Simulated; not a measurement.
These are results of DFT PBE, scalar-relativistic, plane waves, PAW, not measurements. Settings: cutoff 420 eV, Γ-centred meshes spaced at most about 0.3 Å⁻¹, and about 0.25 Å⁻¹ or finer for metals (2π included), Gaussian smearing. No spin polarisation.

These are static total energies at zero pressure.

Question: Order these relaxed structures of Sb3Se by energy, lowest first, with the energy over the lowest of them.
A. Space group P4/mmm (No. 123), tetragonal, a = 3.710 Å, c = 7.437 Å. Sb on a site of symmetry 4mm has 4 Se at 3.19 Å, 4 Sb at 3.24 Å and 6 Sb at 3.62–3.81 Å; Sb on a site of symmetry 4/mmm is surrounded by 8 Sb at 3.24 Å, 4 Sb at 3.71 Å and 2 Se at 3.72 Å; around Se lie 8 Sb at 3.19 Å, 4 Se at 3.71 Å and 2 Sb at 3.72 Å.
B. Space group Cmmm (No. 65), orthorhombic, a = 3.754 Å, b = 5.742 Å, c = 9.688 Å. Sb on a site of symmetry mm2 is surrounded by 2 Se at 2.91 Å, 2 Sb at 3.23 Å, 4 Sb at 3.43 Å, 2 Se at 3.63 Å and 4 Sb at 3.75–3.89 Å; Sb on a site of symmetry mmm has 4 Sb at 3.23 Å, 4 Sb at 3.43 Å and 6 Sb at 3.75–3.89 Å; Se is surrounded by 4 Sb at 2.91 Å, 4 Se at 3.43 Å, 4 Sb at 3.63 Å and 2 Se at 3.75 Å.
C. Space group Im-3m (No. 229), cubic, a = 6.120 Å. Sb has 2 Se at 3.06 Å and 4 Sb at 3.06 Å; Se has 6 Sb at 3.06 Å.
D. Space group R-3c (No. 167), trigonal, a = 7.155 Å, c = 15.283 Å. Around Sb lie 2 Se at 3.00 Å, 4 Sb at 3.15–3.28 Å and 4 Sb at 3.72 Å; around Se lie 6 Sb at 3.00 Å.

Answer: C (0 meV/atom), D (145 meV/atom), A (184 meV/atom), B (221 meV/atom). Counting Sb atoms around Se (those within 1.25 times the shortest such distance or 1.15 times the sum of covalent radii; a plus sign parts nearer from farther groups; the shortest distance is added where it is long for a bond): C has Se 6 from 3.1 Å; D has Se 6; A has Se 8+2 from 3.2 Å; B has Se 4+4. All come from invented guesses.

These runs have no spin–orbit coupling, which can matter for Sb. In Im-3m, P4/mmm, Cmmm an odd number of electrons in the primitive cell allows no gap without spin; a larger cell or a magnetic state could open one. Cells relaxed within their symmetry can be saddle points. Some candidate types were left out of the draw beforehand, so a known form may be missing.
